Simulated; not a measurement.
**Question.** Write an input for a single-point calculation of LaSb with PBE (scalar-relativistic), a cutoff of 420 eV (density cutoff 4 times that), a Γ-centred 6×6×6 mesh and Gaussian smearing of 0.05 eV, without spin polarisation. Forces, stress and eigenvalues are wanted. The structure:
```
La Sb
1.0
     0.0000000000    3.2557799234    3.2557799234
     3.2557799234    0.0000000000    3.2557799234
     3.2557799234    3.2557799234    0.0000000000
La Sb
1 1
Direct
  0.5000000000 0.5000000000 0.5000000000
  0.0000000000 0.0000000000 0.0000000000
```

**Answer.** 
```yaml
crystal:
  lattice:
    - [0.0, 3.2557799234, 3.2557799234]
    - [3.2557799234, 0.0, 3.2557799234]
    - [3.2557799234, 3.2557799234, 0.0]
  atoms:
    - { symbol: La, position: [0.5, 0.5, 0.5] }
    - { symbol: Sb, position: [0.0, 0.0, 0.0] }
basis:
  ecutwfc: 420
  ecutrho_ratio: 4
kpoints:
  mp_grid: { grid: [6, 6, 6] }
hamiltonian:
  xc: pbe
scf:
  occupations: { method: gaussian, width: 0.05 }
output:
  forces: true
  stress: true
  eigenvalues: true
```

Launched as:
```sh
dft run input.yaml --threads 4 --pin off --max-ram 7168MiB --backend cpu --events-out ev --progress --plain --runs-dir out
```

Run as written, it has 26 valence electrons, 1363 plane waves at Γ, 48 symmetry operations and 16 irreducible k-points; it took 8 SCF iterations in all. Cost: 0.62 s on 4 threads of Arm Neoverse V2, with other jobs on the host, peak memory 0.35 GiB.

The start was a prototype's sites filled with these elements; the Crystallography Open Database holds the compound in this structure.
